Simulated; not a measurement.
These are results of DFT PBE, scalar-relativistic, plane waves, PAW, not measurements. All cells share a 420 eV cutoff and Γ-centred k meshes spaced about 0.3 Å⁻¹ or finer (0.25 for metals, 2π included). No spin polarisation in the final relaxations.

These are static total energies at zero pressure. All come from trial cells, and lower structures may exist.

Question: These unrelaxed guesses for MgCd3Se3 are each relaxed within their symmetry. Order them by the energy at which they end, lowest first.
A.

```
Mg Cd Se
1.0
     4.10000    0.00000    0.00000
    -2.05000    3.55070    0.00000
     0.00000    0.00000   11.80000
Mg Cd Se
1 3 3
Direct
  0.00000 0.00000 0.00000
  0.00000 0.00000 0.77500
  0.33333 0.66667 0.34300
  0.00000 0.00000 0.53800
  0.66667 0.33333 0.88100
  0.66667 0.33333 0.43200
  0.33333 0.66667 0.11900
```

B.

```
Mg Cd Se
1.0
     4.20000    0.00000    0.00000
     0.00000    4.20000    0.00000
     0.00000    0.00000   10.50000
Mg Cd Se
1 3 3
Direct
  0.50000 0.50000 0.28600
  0.00000 0.00000 0.57100
  0.00000 0.00000 0.00000
  0.50000 0.50000 0.85700
  0.00000 0.50000 0.42900
  0.50000 0.00000 0.14300
  0.50000 0.00000 0.71400
```

C.

```
Mg Cd Se
1.0
     3.87000    0.00000    0.00000
     0.00000    3.87000    0.00000
     0.00000    0.00000   11.10000
Mg Cd Se
1 3 3
Direct
  0.50000 0.50000 0.50000
  0.00000 0.00000 0.75000
  0.00000 0.00000 0.25000
  0.50000 0.50000 0.00000
  0.50000 0.50000 0.75000
  0.50000 0.50000 0.25000
  0.00000 0.00000 0.50000
```

Answer: A (ends in P3m1, 0 meV/atom), B (ends in Pmm2, 49 meV/atom), C (ends in P4/mmm, 125 meV/atom).

With atoms moved at random, P3m1 came back. Without a clear test, and held by symmetry: Pmm2 and P4/mmm. Some candidate types were left out of the draw beforehand, so a known form may be missing.

Timing: 6 of the runs behind this (PBE cell relaxation; inputs of 7 atoms) needed 63 s to 6.7 min of wall time each (median 2.3 min), on one thread of Intel Xeon Platinum 8259CL (Skylake/Cascade Lake). Launch command: `dft run input.yaml --threads 1 --pin off --max-ram 2560MiB --backend cpu --events-out ev --progress --plain --runs-dir out`. The hosts were shared with other jobs. The program was a development build.
